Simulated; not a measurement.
## What a change of settings does: HgSe

First run: DFT, r2SCAN, all-electron LAPW, scalar-relativistic.

Command: `dft run input.yaml --threads 1 --pin off --max-ram 2048MiB --backend cpu --events-out ev --progress --plain --runs-dir out` It took 59 s on 1 thread of Arm Neoverse V1 (shared host), peak memory 0.48 GiB.

```yaml
crystal:
  lattice:
    - [0.0, 2.8131988786, 2.8131988786]
    - [2.8131988786, 0.0, 2.8131988786]
    - [2.8131988786, 2.8131988786, 0.0]
  atoms:
    - { symbol: Hg, position: [0.0, 0.0, 0.0] }
    - { symbol: Se, position: [0.25, 0.25, 0.25] }
kpoints:
  mp_grid: { grid: [10, 10, 10] }
  band_path:
    path:
      - [0.0, 0.0, 0.0]
      - [-0.5, -0.5, 0.0]
      - [-0.375, -0.375, 0.25]
      - [-0.375, 0.0, 0.375]
      - [0.0, 0.0, 0.0]
      - [0.0, 0.0, 0.5]
      - [-0.5, -0.25, 0.25]
      - [-0.5, -0.5, 0.0]
    npoints: 6
scf:
  occupations: { method: fermi_dirac, width: 0.05 }
hamiltonian:
  xc: r2scan
  pseudopotentials: { kind: all_electron, lapw: { basis_error: 0.001 } }
output:
  forces: true
  stress: true
  eigenvalues: true
  populations: true
```

The base volume is that of a database entry, with shape and atoms relaxed on PAW files at held volume, so it needn't be at zero pressure; the structure needn't be the stable phase, at rest or compressed.

This run: volume at 0.75 of the series' base cell.

It converges in 8 SCF iterations at a pressure of 28.5 GPa.

The input is then changed:

```diff
   occupations: { method: fermi_dirac, width: 0.05 }
+  n_extra_bands: 8
 hamiltonian:
```

Problem. Predict the outcome of the changed run.

Solution. It converges in 8 SCF iterations at a pressure of 28.5 GPa, free energy 0.0 meV/atom against the first run's.
